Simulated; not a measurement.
Trial structures of Li4Mo: starts and ends

Level of theory: DFT PBE, scalar-relativistic, plane waves, PAW. All cells share a 420 eV cutoff and Γ-centred k meshes spaced at most about 0.3 Å⁻¹ (about 0.25 or finer for metals, 2π included). Collinear spin in cells that started with moments and kept them past the coarse steps, no spin elsewhere.

Each guess was relaxed in cell and atoms at zero pressure, within the symmetry of its start. All energies are static (0 K, no zero-point motion). Coordination counts all near atoms (those within 1.25 times the shortest distance at each site; a plus sign parts nearer from farther groups; a slash parts the counts of unlike sites).

| guess | made from | start group | V start (Å³/atom) | end group | V end (Å³/atom) | coordination at the end | gap on mesh (eV) | largest moment (μB) | E over the lowest end (meV/atom) |
| --- | --- | --- | --- | --- | --- | --- | --- | --- | --- |
| 1 | random cell | P4/mmm | 14.6 | P4/mmm | 14.8 | Li 4+3, Mo 8+4 | 0 | - | 573 |
| 2 | Co4H type | P-3m1 | 11.3 | P-3m1 | 16.7 | Li 12/6+6, Mo 12 | 0 | - | 0 |
| 3 | NbSe4 type | P4/mcc | 11.2 | ? | ? | ? | ? | ? | ? |
| 4 | random cell | Pm-3m | 13.9 | Pm-3m | 27.3 | Li 2/12+8, Mo 6 | 0 | 2.8 | 879 |
| 5 | SiF4 type | I-43m | 16.2 | Im-3m | 25.9 | Li 2+6, Mo 8 | 0 | 2.9 | 790 |
| 6 | random cell | P6mm | 14.8 | P6mm | 28.0 | Li 2+6/8, Mo 8 | 0 | 2.8 | 867 |
| 7 | SnI4 type | P-43m | 13.7 | P-43m | 22.7 | Li 4, Mo 4 | 0 | 2.8 | 837 |

Guess 3 as it starts:

```
CELL_PARAMETERS angstrom
4.68946 0.00000 0.00000
0.00000 4.68946 0.00000
0.00000 0.00000 5.08958
ATOMIC_POSITIONS crystal
Li 0.33702 0.13426 0.50000
Li 0.66298 0.86574 0.50000
Li 0.33702 0.86574 0.00000
Li 0.66298 0.13426 0.00000
Li 0.13426 0.66298 0.50000
Li 0.86574 0.33702 0.50000
Li 0.86574 0.66298 0.00000
Li 0.13426 0.33702 0.00000
Mo 0.00000 0.00000 0.75000
Mo 0.00000 0.00000 0.25000
```

Task: Fill in the missing row: what does this guess relax into, and where does it rank?

Result: It ends in space group P4/mcc (No. 124), with a = 6.077 Å, c = 4.726 Å, 17.5 Å³/atom and no gap, without spin. It lies 156 meV/atom over the lowest end, above guess 2 and below guess 1. Counting all near atoms, this end has Li 9+2, Mo 2+8 and the lowest (guess 2) has Li 12/6+6, Mo 12.

```cif
data_structure
_symmetry_space_group_name_H-M 'P4/mcc'
_symmetry_Int_Tables_number 124
_cell_length_a 6.0771
_cell_length_b 6.0771
_cell_length_c 4.7261
_cell_angle_alpha 90.000
_cell_angle_beta 90.000
_cell_angle_gamma 90.000
_cell_volume 174.54
loop_
_atom_site_label
_atom_site_type_symbol
_atom_site_symmetry_multiplicity
_atom_site_Wyckoff_symbol
_atom_site_fract_x
_atom_site_fract_y
_atom_site_fract_z
_atom_site_occupancy
Li1 Li 8 m 0.38434 0.18614 0.50000 1
Mo1 Mo 2 a 0.00000 0.00000 0.75000 1
```

Energies over the elements count from the elements' standard structures at the same level, with no fitted energy shifts.

Task: Is the lowest end bound against the elements?

Result: No: its formation energy is +0.22 eV/atom. The separate elements lie lower, so it is unstable against them.

The k mesh leaves some 4 meV/atom of noise in the energy of each metallic cell. Another magnetic order may lie lower. Cells relaxed within their symmetry can be saddle points. A lower structure may well exist outside this small set. Some candidate types were left out of the draw beforehand, so a known form may be missing.

Cost: 7 of the runs behind this (PBE cell relaxation; inputs of 5 to 10 atoms) took 21 s to 2.3 min of wall time each (median 62 s), on one thread of Arm Neoverse V1. Launch command: `dft run input.yaml --threads 1 --pin off --max-ram 2560MiB --backend cpu --events-out ev --progress --plain --runs-dir out`. The hosts were shared, and the program was a development build.
